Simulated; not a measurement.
A trial cell of MoC2, before relaxation:

```
Mo C
1.0
     5.16243    0.00000    0.00000
     0.00000    5.16243    0.00000
     0.00000    0.00000    3.52503
Mo C
2 4
Cartesian
  0.0000 0.0000 0.0000
  2.5812 2.5812 1.7625
  1.5591 1.5591 0.0000
  1.0222 4.1403 1.7625
  3.6034 3.6034 0.0000
  4.1403 1.0222 1.7625
```

All numbers below come from an electronic-structure code, DFT PBE, scalar-relativistic, plane waves, PAW. Cutoff 420 eV, Gaussian smearing, Γ-centred meshes. Cell and atoms relax first on a coarse mesh and then on a finer one. In between, the cell is made exact in the group found at 0.06 Å. In metals the finer mesh still leaves noise of several meV/atom or more. The steps can't lower the symmetry of their start. No spin polarisation in the relaxation; trial moments died out in a coarse test.

A guess keeps its type if space group and coordination stay and the shape of the cell changes little (axis ratios within about 15 %, angles within 6°); the volume may change.

Q: Will the relaxed cell still be of the starting type?

A: It keeps its type. The symmetry stays P4_2/mnm (No. 136). The end has the rutile type. The volume per atom shrinks by 20.0 %, from 15.7 to 12.5 Å³. The shortest distance goes from 2.20 Å (Mo–C) to 2.05 Å (Mo–C). The ratio c/a of the conventional cell changes by a factor of 0.90. Counting neighbours within 15 % of an atom's shortest distance, the start has C 3, Mo 6 and the end C 3, Mo 6.

Energies over the elements count from the elements' standard structures at the same level, with no fitted energy shifts.

Q: At what energy does it end?

A: +1.68 eV/atom. A positive value: parting into the elements would lower its energy.

The last run used an 8×8×12 mesh (in the run's order of axes) for its 6-atom cell and Gaussian smearing of 0.10 eV. The reference form of C is held partly by dispersion forces, which this level lacks. Symmetry constrained the relaxation, so the result can be a saddle point. Another cell of MoC2 relaxed alike, in P6_3mc, lies 0.97 eV/atom lower, so this cell isn't the stable form at this level.

Wall times with 6 atoms in the input, where recorded: PBE single point (2 runs), 2.8 to 12 s each; PBE cell relaxation (3 runs), 20 s to 3 min each. They ran on one thread of Arm Neoverse V2. Launch command: `dft run input.yaml --threads 1 --pin off --max-ram 2560MiB --backend cpu --events-out ev --progress --plain --runs-dir out`. The times give a sense of scale, and aren't a controlled comparison. The hosts were shared, so the times are rough. The program was a development build.
